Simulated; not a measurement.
Input

```yaml
crystal:
  lattice:
    - [0.0, 3.1069243572, 3.1069243572]
    - [3.1069243572, 0.0, 3.1069243572]
    - [3.1069243572, 3.1069243572, 0.0]
  atoms:
    - { symbol: Ag, position: [0.125, 0.125, 0.125] }
    - { symbol: Ag, position: [0.875, 0.875, 0.875] }
hamiltonian:
  xc: pbe
  pseudopotentials:
    kind: paw_fr
    paw:
      Ag: "pseudopotentials/Ag.paw"
basis:
  ecutwfc: 420
  fft_grid_basis: typed
kpoints:
  mp_grid: { grid: [9, 9, 9], shift: [0, 0, 0] }
magnetization:
  noncollinear: true
  spin_orbit: true
scf:
  occupations: { method: fermi_dirac, width: 0.1 }
```

Terminal output

```
Engine: dft, x86_64-unknown-linux-gnu
Pseudopotentials: kind: paw_fr
Pseudopotential: Ag, paw_fr, valence charge 19, recommended cutoff 420 eV (normal) 
Functional definition: PBE
  parameter kappa = 0.804
  parameter beta = 0.06672455060314922
  exchange = pbe_x(kappa = kappa, mu = beta*pi^2/3)
  correlation = pbe_c(beta = beta)
non-collinear run that drives no moment, with spin-orbit: no starting moment large enough to seed its density (crystal.atoms[].spin), no starting occupations that ask for one, no magnetisation constraint and no magnetic field, so the semilocal B_xc is pinned to zero
Crystal: 2 atoms, lattice volume = 59.982 Å³
Basis set: ecut = 420 eV, 1211 PW (Γ)
Bands: 46, of which v1, the nominal top of the filled ones, is band 38 counted from 1 (37 counted from 0)
Symmetry: 48 space group operations + 48 with time reversal
Magnetic group: BNS 227.129 (UNI 1631), of the structure as read, at distance tolerance 3.9e-5 Å
k-points: 35 of 729
Projection manifold: j_resolved (fully-relativistic pseudo-atomic orbitals)
Non-local potential: Ag, projectors of the file, l = 0: 3, l = 1: 4, l = 2: 4, l = 3: 2
PAW form: soft (Blöchl's): semilocal exchange-correlation on the pseudo side does not see the compensation charge
PAW one-centre angular grid: Ag, 590 points (default); XC on 96 Gauss nodes
Initial density: superposition of atomic densities (chi_scale 0.1, normalization cell)
Initial wavefunctions: pseudopotential atomic-orbital guess
Functional: x = pbe(κ = 0.804, μ = 0.2195149727645171), c = pbe(β = 0.06672455060314922)
SCF iter   1: F=—  HF=-15184.426870 eV  |F-HF|=—  |Δ(HF+E_count)|=         —  Δρ=3.18e-2  dr2=6.68e-1  dr2_m=0.00e0 (ungated)  ethr=3.10e-3  |M|=0.00e0 ∫|m|=0.00e0 μB  |m|>n=0.0e0 m-floor=0.0e0 τ_xc=0.0e0  β_m=0.30  ⟨swp⟩=10.5  Hψ=4146  notcnv=0  defer=8
SCF iter   2: F=—  HF=-15184.306388 eV  |F-HF|=—  |Δ(HF+E_count)|=   1.20e-1  Δρ=1.96e-2  dr2=2.72e-1  dr2_m=0.00e0 (ungated)  ethr=1.76e-3  |M|=0.00e0 ∫|m|=0.00e0 μB  |m|>n=0.0e0 m-floor=0.0e0 τ_xc=0.0e0  β_m=0.53  ⟨swp⟩=2.0  Hψ=1041  notcnv=0  defer=58
SCF iter   3: F=—  HF=-15184.243279 eV  |F-HF|=—  |Δ(HF+E_count)|=   6.31e-2  Δρ=5.85e-3  dr2=1.04e-2  dr2_m=0.00e0 (ungated)  ethr=7.16e-4  |M|=0.00e0 ∫|m|=0.00e0 μB  |m|>n=0.0e0 m-floor=0.0e0 τ_xc=0.0e0  β_m=0.65  ⟨swp⟩=2.0  Hψ=1272  notcnv=0  defer=58
SCF iter   4: F=—  HF=-15184.242734 eV  |F-HF|=—  |Δ(HF+E_count)|=   5.44e-4  Δρ=1.86e-3  dr2=2.28e-3  dr2_m=0.00e0 (ungated)  ethr=2.74e-5  |M|=0.00e0 ∫|m|=0.00e0 μB  |m|>n=0.0e0 m-floor=0.0e0 τ_xc=0.0e0  β_m=0.75  ⟨swp⟩=2.0  Hψ=1502  notcnv=0  defer=58
SCF iter   5: F=—  HF=-15184.242272 eV  |F-HF|=—  |Δ(HF+E_count)|=   4.62e-4  Δρ=1.76e-4  dr2=1.03e-5  dr2_m=0.00e0 (ungated)  ethr=5.99e-6  |M|=0.00e0 ∫|m|=0.00e0 μB  |m|>n=0.0e0 m-floor=0.0e0 τ_xc=0.0e0  β_m=0.78  ⟨swp⟩=2.0  Hψ=1159  notcnv=0  defer=58
SCF iter   6: F=—  HF=-15184.242270 eV  |F-HF|=—  |Δ(HF+E_count)|=   1.86e-6  Δρ=3.34e-5  dr2=3.87e-7  dr2_m=0.00e0 (ungated)  ethr=2.71e-8  |M|=0.00e0 ∫|m|=0.00e0 μB  |m|>n=0.0e0 m-floor=0.0e0 τ_xc=0.0e0  β_m=0.89  ⟨swp⟩=2.1  Hψ=1357  notcnv=0  defer=58
SCF iter   7: F=-15184.242271 eV  HF=-15184.242271 eV  |F-HF|=1.30e-9  |Δ(HF+E_count)|=   2.22e-7  Δρ=4.62e-6  dr2=6.08e-9  dr2_m=0.00e0 (ungated)  ethr=2.63e-10  |M|=0.00e0 ∫|m|=0.00e0 μB  |m|>n=0.0e0 m-floor=0.0e0 τ_xc=0.0e0  ⟨swp⟩=2.2  Hψ=1632  notcnv=0
SCF 1 converged in 7 iterations: F = -15184.242271 eV  dr2 = 6.08e-9
SCF converged after 7 iterations
Magnetization: |M| = 0.0000 μB,  M = (+0.0000, +0.0000, +0.0000) μB
Absolute magnetization: 0.0000 μB (∫|m|)
  site 0: m = (+0.0000, +0.0000, +0.0000) μB, |m| = 0.0000 μB  (R = 1.11 Å)
  site 1: m = (+0.0000, +0.0000, +0.0000) μB, |m| = 0.0000 μB  (R = 1.11 Å)
Free energy (F): -15184.242271 eV
Harris-Foulkes:  -15184.242271 eV  (|F-HF|=1.30e-9)
Internal energy: -15184.224257 eV  (E = F + TS)
E sigma→0 (E₀):  -15184.233264 eV
Entropy (-TS):   -0.018014 eV (-9.007 meV/atom)
Fermi energy:    7.749231 eV
--- Per-component energies (eV) ---
  E_band       = -808.569770
  E_kinetic    = 1055.405784
  E_local      = -6700.074445  (includes V_loc(G=0)·N_el)
  E_nonlocal   = 158.542682
  E_hartree    = 2985.038247
  E_xc         = -367.339747
  E_vxc        = -466.301347  (∫ρ·V_xc dr)
  E_paw        = -7809.404861  (= ΣΔE_a)
  E_vpaw       = -826.220843  (= ΣTr[D̂ρ^β])
  E_aug_tail   = 0.000631  (compensation charges beyond the density's cutoff)
  E_ewald      = -4506.392548
  E_smearing   = -0.018014  (= −TS)
  E_closure    = -0.000000  (closes the sum)
  Σ components = -15184.242271   (vs F -15184.242271, Δ=0.00e0)
```

Run time: the run behind this (2 atoms in its input) took 11 s of wall time on one thread (processor not recorded). The program was a development build.
